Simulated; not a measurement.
An input:

```yaml
crystal:
  lattice:
    - [2.8204983449, 0.0, 0.0]
    - [-1.4102491724, 2.442623218, 0.0]
    - [0.0, 0.0, 10.3554610061]
  atoms:
    - { symbol: Nb, position: [1.0, 0.0, 0.0] }
    - { symbol: Nb, position: [1.0, 1.0, 0.5] }
    - { symbol: Nb, position: [0.3333333333, 0.6666666667, 0.25] }
    - { symbol: Nb, position: [0.6666666667, 0.3333333333, 0.75] }
hamiltonian:
  xc: r2scan
  pseudopotentials:
    kind: paw
    paw:
      Nb: "pseudopotentials/Nb.paw"
basis:
  ecutwfc: 500
  fft_grid_basis: typed
kpoints:
  mp_grid: { grid: [14, 14, 4], shift: [0, 0, 0] }
magnetization:
  spin_polarized: false
scf:
  occupations: { method: fermi_dirac, width: 0.1 }
  lower_state_search: "off"
output:
  stress: true
  write_density: true
  write_potential: true
  elf: true
  volumetric_format: npy
```

Terminal output

```
Engine: dft, x86_64-unknown-linux-gnu
Pseudopotentials: kind: paw
Pseudopotential: Nb, paw, valence charge 13, recommended cutoff 500 eV (meta_gga) 
Functional definition: r2SCAN
  parameter k0 = 0.174
  parameter k1 = 0.065
  parameter a1 = 4.9479
  exchange = r2scan_x(k0 = k0, k1 = k1, a1 = a1)
  correlation = r2scan_c
Crystal: 4 atoms, lattice volume = 71.343 Å³
Basis set: ecut = 500 eV, 1801 PW (Γ), exchange–correlation on 96×96×320 points (64 copies of the dense FFT grid, shifted against one another)
Bands: 32, of which v1, the nominal top of the filled ones, is band 26 counted from 1 (25 counted from 0)
Symmetry: 24 space group operations
Space group: P63/mmc (ITA 194), of the structure as read, at distance tolerance 4.1e-5 Å
k-points: 72 of 784
Non-local potential: Nb, projectors of the file, l = 0: 3, l = 1: 2, l = 2: 2, l = 3: 1
PAW form: soft (Blöchl's): semilocal exchange-correlation on the pseudo side does not see the compensation charge
PAW frozen core: Nb, regenerated for the run's functional (the file was generated under x = pbe(κ = 0.804, μ = 0.2195149727645171), c = pbe(β = 0.06672455060314922))
PAW one-centre angular grid: Nb, 590 points (default); XC on 160 Gauss nodes
Initial density: superposition of atomic densities (neutral atoms: chi_scale 0, normalization atom), corrected by the library's trained network
Initial wavefunctions: pseudopotential atomic-orbital guess
Functional: x = r2scan, c = r2scan; τ floored in thin density (d = 2e-4 eV/Å³)
SCF iter   1: F=-18253.330236 eV  HF=-18253.336000 eV  |F-HF|=5.76e-3  |Δ(HF+E_count)|=         —  Δρ=9.07e-3  dr2=3.71e-2  dr2_τ=4.92e-2  ethr=1.77e-3  ⟨swp⟩=5.4  Hψ=20139  notcnv=0  defer=46
automatic band count: the SCF goes on with 38 bands, as 32 were too few: the levels above may hold too much charge
SCF iter   2: F=-18253.342822 eV  HF=-18253.344623 eV  |F-HF|=1.80e-3  |Δ(HF+E_count)|=   8.62e-3  Δρ=5.17e-3  dr2=9.34e-3  dr2_τ=9.22e-4  ethr=7.14e-5  ⟨swp⟩=2.0  Hψ=4738  notcnv=0  defer=80
SCF iter   3: F=-18253.341816 eV  HF=-18253.345157 eV  |F-HF|=3.34e-3  |Δ(HF+E_count)|=   5.34e-4  Δρ=1.50e-3  dr2=4.15e-3  dr2_τ=5.61e-4  ethr=1.80e-5  ⟨swp⟩=2.7  Hψ=4723  notcnv=0  defer=80
SCF iter   4: F=-18253.345103 eV  HF=-18253.345068 eV  |F-HF|=3.47e-5  |Δ(HF+E_count)|=   8.88e-5  Δρ=4.37e-4  dr2=9.05e-5  dr2_τ=5.12e-6  ethr=7.99e-6  ⟨swp⟩=1.0  Hψ=2895  notcnv=0  defer=80
SCF iter   5: F=-18253.345116 eV  HF=-18253.345112 eV  |F-HF|=3.61e-6  |Δ(HF+E_count)|=   4.44e-5  Δρ=1.01e-4  dr2=4.36e-6  dr2_τ=9.81e-7  ethr=1.74e-7  ⟨swp⟩=2.3  Hψ=3614  notcnv=0  defer=86
SCF iter   6: F=-18253.345117 eV  HF=-18253.345117 eV  |F-HF|=9.70e-8  |Δ(HF+E_count)|=   4.32e-6  Δρ=1.78e-5  dr2=1.34e-7  dr2_τ=2.43e-8  ethr=8.38e-9  ⟨swp⟩=2.3  Hψ=4109  notcnv=0  defer=88
SCF iter   7: F=-18253.345117 eV  HF=-18253.345117 eV  |F-HF|=2.06e-9  |Δ(HF+E_count)|=   1.19e-7  Δρ=3.03e-6  dr2=4.24e-9  dr2_τ=4.23e-10  ethr=1.92e-10  ⟨swp⟩=10.7  Hψ=15126  notcnv=0
SCF 1 converged in 7 iterations: F = -18253.345117 eV  dr2 = 4.24e-9
SCF converged after 7 iterations
Free energy (F): -18253.345117 eV
Harris-Foulkes:  -18253.345117 eV  (|F-HF|=2.06e-9)
Internal energy: -18253.187411 eV  (E = F + TS)
E sigma→0 (E₀):  -18253.266264 eV
Entropy (-TS):   -0.157706 eV (-39.426 meV/atom)
Fermi energy:    18.317172 eV
--- Per-component energies (eV) ---
  E_band       = -301.162177
  E_kinetic    = 1581.851199
  E_local      = -2767.503474  (includes V_loc(G=0)·N_el)
  E_nonlocal   = 479.228738
  E_hartree    = 864.343465
  E_xc         = -680.095756
  E_vxc        = -949.244123  (∫ρ·V_xc dr)
  E_paw        = -12361.606015  (= ΣΔE_a)
  E_vpaw       = -434.012186  (= ΣTr[D̂ρ^β])
  E_aug_tail   = 0.000016  (compensation charges beyond the density's cutoff)
  E_vtau       = 59.830964  (kinetic-family band-sum trace: ∫τ·v_τ [+ j·A + Jᵃ·Aᵃ] dr)
  E_ewald      = -5368.635861
  E_core_change = -0.769723  (= ΣΔE_core)
  E_smearing   = -0.157706  (= −TS)
  E_closure    = 0.000000  (closes the sum)
  Σ components = -18253.345117   (vs F -18253.345117, Δ=0.00e0)
--- Stress (GPa, compression-positive) ---
        7.535788       0.000000       0.000000
        0.000000       7.535788      -0.000000
        0.000000      -0.000000       6.889798
  P = ⅓ Tr σ = 7.3205 GPa (73.205 kbar)
--- Band table (eV; the first three rows and the last of 72) ---
  k-point 0: bands = ["-38.1820", "-38.1109", "-38.0917", "-38.0191", "-14.0349", "-13.4947", "-13.4837", "-12.9070", "-12.6538", "-12.6538", "-12.6146", "-12.6146", "-12.5958", "-12.5958", "-12.5562", "-12.5562", "11.6991", "13.3861", "13.4045", "14.0920", "16.8700", "16.8790", "17.1807", "18.6389", "18.6389", "18.7286", "18.7636", "18.7636", "18.9496", "18.9496", "19.0933", "19.0933", "21.5007", "21.5007", "22.1705", "22.1705", "22.5033", "22.5033"]
  k-point 1: bands = ["-38.1760", "-38.1336", "-38.0688", "-38.0253", "-13.9945", "-13.7020", "-13.2710", "-12.9528", "-12.6503", "-12.6503", "-12.6258", "-12.6258", "-12.5846", "-12.5846", "-12.5598", "-12.5598", "11.8363", "12.7928", "13.8387", "14.0872", "16.8548", "17.1242", "17.2022", "18.4570", "18.6620", "18.6620", "18.7571", "18.7571", "18.9537", "18.9537", "19.0624", "19.0624", "21.5732", "21.5732", "22.0016", "22.0016", "22.6960", "22.6960"]
  k-point 2: bands = ["-38.1589", "-38.1589", "-38.0429", "-38.0429", "-13.8784", "-13.8784", "-13.0817", "-13.0817", "-12.6402", "-12.6402", "-12.6402", "-12.6402", "-12.5700", "-12.5700", "-12.5700", "-12.5700", "12.2255", "12.2255", "14.0378", "14.0378", "16.9859", "16.9859", "17.8247", "17.8247", "18.7161", "18.7161", "18.7161", "18.7161", "18.9964", "18.9964", "18.9964", "18.9964", "21.7612", "21.7612", "21.7612", "21.7612", "22.9901", "22.9901"]
  k-point 71: bands = ["-37.8086", "-37.8086", "-37.7875", "-37.7875", "-13.9194", "-13.9194", "-13.8310", "-13.8310", "-13.6638", "-13.6638", "-13.5624", "-13.5624", "-13.1491", "-13.1491", "-13.0888", "-13.0888", "15.4416", "15.4416", "16.2038", "16.2038", "16.5674", "16.5674", "16.7656", "16.7656", "17.8010", "17.8010", "17.8806", "17.8806", "19.4723", "19.4723", "20.4601", "20.4601", "22.4092", "22.4092", "22.9543", "22.9543", "27.5146", "27.5146"]
```

Launched by

```sh
dft run input.yaml --threads 1 --pin off --max-ram 3584MiB --backend cpu --events-out ev --progress --plain --runs-dir out
```

On 1 thread of Intel(R) Xeon(R) Platinum 8259CL CPU @ 2.50GHz (Skylake/Cascade Lake) (shared host) this took about 31 s of wall time and 31 s of CPU time.
